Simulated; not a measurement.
Method: DFT PBE, scalar-relativistic, plane waves, PAW. Cutoff 420 eV, Γ-centred meshes of about 0.25 Å⁻¹ or finer for metals and 0.3 Å⁻¹ for insulators (2π included), Gaussian smearing. No spin polarisation.

Relaxed structures of Hf2Pd2Se2Br2O3, with energies over the first row. Coordination counts Br, O or Se atoms around Hf and Pd (for each partner element, those within 1.25 times its shortest distance or 1.15 times the sum of covalent radii, where it is the nearest in units of that sum or under 1.3; a plus sign parts groups by distance over the sum of covalent radii; a slash parts the counts of unlike sites).

```csv
#,form,sites,V (Å³/atom),coordination,ΔE (meV/atom)
1,Cm,"Hf 2a, 2a; Pd 2a, 2a; Se 2a, 2a; Br 2a, 2a; O 2a, 2a, 2a",30.0,"Hf 6, Pd 2+2/4",0
2,P1,"Hf 1a, 1a; Pd 1a, 1a; Se 1a, 1a; Br 1a, 1a; O 1a, 1a, 1a",20.4,"Hf 6, Pd 4/5",146
```

A further structure, relaxed alike:

```xyz
11
Lattice="3.7570 -3.9758 0.0000 3.7570 3.9758 0.0000 -0.7116 0.0000 8.6009" Properties=species:S:1:pos:R:3 pbc="T T T"
Hf    4.0542   -1.8848    5.8936
Hf    4.0542    1.8848    5.8936
Pd    1.0467    0.0000    1.4837
Pd    5.9433    0.0000    2.4196
Se    0.1777    0.0000    7.5731
Se    0.3606    0.0000    3.8301
Br    2.9305   -1.7203    1.6203
Br    2.9305    1.7203    1.6203
O     4.0521    0.0000    6.4474
O     2.1749    1.9800    5.2616
O     2.1749   -1.9800    5.2616
```

Task: Where does it fall in the ranking, and at what energy?

Result: It is the highest, 209 meV/atom above row 1, with space group Cm (No. 8) and 23.4 Å³/atom. Counting Br, O or Se atoms around Hf and Pd, this cell has Hf 5, Pd 3/4+2 and row 1 has Hf 6, Pd 2+2/4. Around Hf lie 3 O at 1.96–1.99 Å, 1 Se at 2.68 Å and 1 Se at 2.94 Å; Pd on its first site has 2 Se at 2.44–2.52 Å, 2 Br at 2.55 Å, 1 Pd at 2.78 Å and 2 Br at 2.94 Å; Se on its first site is surrounded by 1 Pd at 2.52 Å and 2 Hf at 2.68 Å; Br has 2 Pd at 2.51–2.55 Å and 1 Pd at 2.94 Å; around O on a site of symmetry m lie 2 Hf at 1.96 Å; 3 more sites not described.

No dispersion correction is applied, so the spacing and binding between layers, chains or molecules are poorly described (Cm at 30.0 Å³/atom), and this can change margins and order among such cells. Spin–orbit coupling, which can matter for Hf, is left out. Trial moments fell under 0.15 μB along the way in Cm; another start might hold them. With atoms moved at random, row 1 came back. Row 2 and the further cell had no clear such test and can be saddle points.

Wall-clock times with 11 atoms in the input, where recorded: PBE single point (2 runs), 73 to 74 s each on one thread; PBE cell relaxation (3 runs), 15 s to 18 min each on 1 to 16 threads. They ran on Intel Xeon 6975P-C (Granite Rapids). Launch command of the longest: `dft run input.yaml --threads 1 --pin off --max-ram 2816MiB --backend cpu --events-out ev --progress --plain --runs-dir out`. This isn't a like-for-like benchmark. The hosts were shared, and the program was a development build.
